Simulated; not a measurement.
Cu Kα1 powder pattern (kinematic, no thermal factors).
```csv
2θ (°),relative intensity
25.95,56
26.69,100
37.57,59
38.10,32
46.68,28
53.37,8
54.98,13
60.65,18
61.77,16
62.14,17
67.44,12
68.50,22
80.18,8
81.51,4
84.69,2
86.33,13
87.32,6
87.65,3
```

The pattern is computed from a structure relaxed with DFT PBE, scalar-relativistic, plane waves, PAW. No spin polarisation. Its elements are Al, H.

Task: Give the structure.

Result: AlH3.
Space group P4/mbm (No. 127). a = 4.720 Å, b = 4.720 Å, c = 3.431 Å, α = 90.00°, β = 90.00°, γ = 90.00°
| atom | site | symmetry | x | y | z |
| --- | --- | --- | --- | --- | --- |
| Al | 2a | 4/m.. | 0.0000 | 0.0000 | 0.0000 |
| H | 4g | m.2m | 0.6890 | 0.1890 | 0.0000 |
| H | 2b | 4/m.. | 0.0000 | 0.0000 | 0.5000 |

A pattern alone doesn't exclude other cells with like lines; this is the one computed.

It was reached by relaxing an invented guess, and it needn't be the stable form of this composition.

Wall time of the runs with 8 atoms in the input, where recorded: PBE cell relaxation, 9.3 s; PBE single point, 1.9 min. They ran on one thread of Intel Xeon Platinum 8259CL (Skylake/Cascade Lake). Each time covers all that its run computed. The hosts were shared, and the program was a development build.
